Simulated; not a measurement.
# Forms of Zn₂SnN: one energy to predict

All numbers below come from an electronic-structure code, DFT PBE, scalar-relativistic, plane waves, PAW. All cells share a 420 eV cutoff and Γ-centred k meshes spaced about 0.3 Å⁻¹ or finer (0.25 for metals, 2π included). No spin polarisation.

Temperature and zero-point effects are left out. Rows are sorted by volume; energies count from the lowest form computed. Coordination counts Sn or Zn atoms around N (for each partner element, those within 1.25 times its shortest distance or 1.15 times the sum of covalent radii, where it is the nearest in units of that sum or under 1.3).

| row | form | source | atoms | coordination | V (Å³/atom) | gap on mesh (eV) | ΔE (meV/atom) |
| --- | --- | --- | --- | --- | --- | --- | --- |
| 1 | R-3m | invented | 4 | N 6 | 15.9 | 0 | 63 |
| 2 | MAX phase (211) type, P6_3/mmc | invented | 8 | N 6 | 16.0 | 0 | 67 |
| 3 | P3m1 | invented | 4 | N 4 | 18.3 | 0 | 27 |
| 4 | P-4m2 | invented | 4 | N 4 | 18.6 | 0 | 0 |
| 5 | I-42d | invented | 8 | N 4 | 18.7 | 0 | 7 |
| 6 | P3m1 | invented | 4 | N 4 | 19.1 | 0 | ? |

The cell of row 6:

```
CELL_PARAMETERS angstrom
3.34491 0.00000 0.00000
-1.67245 2.89677 0.00000
0.00000 0.00000 7.87954
ATOMIC_POSITIONS crystal
Zn 0.00000 0.00000 0.62651
Zn 0.00000 0.00000 0.29142
Sn 0.66667 0.33333 0.95413
N 0.66667 0.33333 0.68495
```

Task: How far above the lowest form does the open row lie?

Result: 103 meV/atom, which puts it above row 2, the highest in the table. Counting Sn or Zn atoms around N, row 6 and the lowest form (row 4) both have N 4.

An observed structure of this formula, if there is one, may be missing.

In P-4m2, P3m1 at 18.3 Å³/atom, R-3m, P3m1 at 19.1 Å³/atom an odd number of electrons in the primitive cell allows no gap without spin; a larger cell or a magnetic state could open one. Cells relaxed within their symmetry can be saddle points. Some types were kept out of the candidates beforehand, so the set may lack a known form.

Wall time of the runs, where recorded: PBE cell relaxation (12 runs, 4 to 8 atoms), 24 s to 2.6 min each on one thread; PBE phonon run, 4.2 min on 3 threads. They ran on Arm Neoverse V1. Launch command of the longest: `dft run input.yaml --threads 3 --pin off --max-ram 7680MiB --backend cpu --events-out ev --progress --plain --runs-dir out`. This isn't a like-for-like benchmark. The hosts were shared with other jobs. The program was a development build.
